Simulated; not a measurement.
Method: DFT PBE, scalar-relativistic, plane waves, PAW. All cells share a 420 eV cutoff and Γ-centred k meshes spaced at most about 0.3 Å⁻¹ (about 0.25 or finer for metals, 2π included). No spin polarisation in the final relaxations.

All energies are static (0 K, no zero-point motion).

Two relaxed structures of In₂SnTe₂:

A.

```yaml
crystal:
  lattice:
    - [3.29885, -2.73900, 0.00000]
    - [3.29885, 2.73900, 0.00000]
    - [-0.21556, 0.00000, 8.80316]
  atoms:
    - { symbol: In, position: [0.39743, 0.39743, 0.18711] }
    - { symbol: In, position: [0.60257, 0.60257, 0.81289] }
    - { symbol: Sn, position: [0.00000, 0.00000, 0.00000] }
    - { symbol: Te, position: [0.20497, 0.20497, 0.66649] }
    - { symbol: Te, position: [0.79503, 0.79503, 0.33351] }
```

B.

```yaml
crystal:
  lattice:
    - [4.31065, 0.00000, 0.00000]
    - [0.00000, 4.31065, 0.00000]
    - [0.00000, 0.00000, 8.45940]
  atoms:
    - { symbol: In, position: [0.50000, 0.00000, 0.50000] }
    - { symbol: In, position: [0.00000, 0.50000, 0.50000] }
    - { symbol: Sn, position: [0.00000, 0.00000, 0.00000] }
    - { symbol: Te, position: [0.50000, 0.50000, 0.80465] }
    - { symbol: Te, position: [0.50000, 0.50000, 0.19535] }
```

**Question.** Which is lower in energy, and by how much?

**Answer.** A is lower, by 43 meV/atom. A has space group C2/m (No. 12), 31.8 Å³/atom and no gap on its mesh; B has space group P4/mmm (No. 123), 31.4 Å³/atom and no gap. Counting Te atoms around In and Sn (those within 1.25 times the shortest such distance or 1.15 times the sum of covalent radii; the shortest distance is added where it is long for a bond), A has In 3, Sn 2 and B has In 4 from 3.4 Å, Sn 8 from 3.5 Å. In A, In is surrounded by 1 Te at 2.89 Å, 1 Sn at 3.06 Å, 2 Te at 3.11 Å, 2 Sn at 3.28 Å and 1 In at 3.59 Å; Sn has 2 In at 3.06 Å, 2 Te at 3.26 Å and 4 In at 3.28 Å; Te is surrounded by 1 In at 2.89 Å, 2 In at 3.11 Å and 1 Sn at 3.26 Å. In B, In has 4 In at 3.05 Å and 4 Te at 3.36 Å; Sn has 8 Te at 3.47 Å; Te has 1 Te at 3.31 Å, 4 In at 3.36 Å and 4 Sn at 3.47 Å. Both come from invented guesses. A third cell relaxed alike, in P-3m1, lies 124 meV/atom below the lower of the two.

No dispersion correction is applied, so the spacing and binding between layers, chains or molecules are poorly described (C2/m), and this can change margins and order among such cells. These runs have no spin–orbit coupling, which can matter for Te. Cells relaxed within their symmetry can be saddle points.

Timing: 3 of the runs behind this (PBE cell relaxation; inputs of 5 atoms) took 69 s to 5.2 min of wall time each, on one thread of Intel Xeon 6975P-C (Granite Rapids). Launch command: `dft run input.yaml --threads 1 --pin off --max-ram 2560MiB --backend cpu --events-out ev --progress --plain --runs-dir out`. The hosts were shared, so the times are rough. The program was a development build.
